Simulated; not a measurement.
The calculation used DFT PBE, scalar-relativistic, plane waves, PAW. Cutoff 420 eV, Γ-centred meshes of about 0.25 Å⁻¹ or finer for metals and 0.3 Å⁻¹ for insulators (2π included), Gaussian smearing. Collinear spin where magnetic atoms keep a moment.

All energies are static (0 K, no zero-point motion).

Compare these two cells of TiBeF₄, each relaxed at this level.

1. (ferromagnetic moments up to 1.0 μB)

```xyz
6
Lattice="5.3693 0.0000 0.0000 0.0000 2.7085 0.0000 -1.2909 0.0000 5.2124" Properties=species:S:1:pos:R:3 pbc="T T T"
Ti    0.0000    0.0000    0.0000
Be   -0.6455    1.3542    2.6062
F     0.4207    0.0000    2.0720
F     3.6577    0.0000    3.1404
F     0.0129    1.3542    4.2202
F     4.0654    1.3542    0.9922
```

2. (ferromagnetic moments up to 1.2 μB)

```xyz
6
Lattice="-3.6347 3.6347 2.6897 3.6347 -3.6347 2.6897 3.6347 3.6347 -2.6897" Properties=species:S:1:pos:R:3 pbc="T T T"
Ti    0.0000    0.0000    2.6897
Be    0.0000    0.0000    0.0000
F     2.4508    3.6347    1.6549
F     1.1839    0.0000    4.3446
F     0.0000    1.1839    1.0348
F     3.6347    2.4508   -1.6549
```

Question: Which is lower in energy, and by how much?

Answer: They are level within the accuracy (5 meV/atom apart, with cell 2 the lower in these runs). Cell 1 has space group P2/m (No. 10), 12.6 Å³/atom and no gap on its mesh; cell 2 has space group I-4m2 (No. 119), 23.7 Å³/atom and a gap of 0.60 eV. Counting F atoms around Be and Ti (those within 1.25 times the shortest such distance or 1.15 times the sum of covalent radii), cell 1 has Ti 6, Be 6 and cell 2 has Ti 4, Be 4. In cell 1, Ti is surrounded by 6 F at 2.11–2.13 Å and 2 Ti at 2.71 Å; around Be lie 6 F at 1.74–1.80 Å; F on its first site has 2 Be at 1.80 Å and 1 Ti at 2.11 Å; 1 more site not described. In cell 2, Ti has 4 F at 2.03 Å and 2 Be at 2.69 Å; Be is surrounded by 4 F at 1.57 Å and 2 Ti at 2.69 Å; around F lie 1 Be at 1.57 Å and 1 Ti at 2.03 Å. Both come from trial cells of a structure search, whose lowest cell (P1, 11.4 Å³/atom) lies 150 meV/atom below the lower of the two.

The k mesh leaves some 4 meV/atom of noise in the energy of each metallic cell. No dispersion correction is applied, so the spacing and binding between layers, chains or molecules are poorly described (P2/m, I-4m2), and this can change margins and order among such cells. Kohn–Sham gaps at this level usually fall short of measured ones. In such compounds of Ti a zero gap at this level may well be an artefact, since no Hubbard U is applied. The magnetic state reached may not be the lowest. Cells relaxed within their symmetry can be saddle points. Some candidate types were left out of the draw beforehand, so a known form may be missing.

Run times: 3 of the runs behind this (PBE cell relaxation; inputs of 6 to 12 atoms) took 79 s to 24 min of wall time each, on 1 to 4 threads of Intel Xeon at 2.7 GHz. Launch command of the longest: `dft run input.yaml --threads 1 --pin off --max-ram 2560MiB --backend cpu --events-out ev --progress --plain --runs-dir out`. The hosts were shared, so the times are rough. The program was a development build.
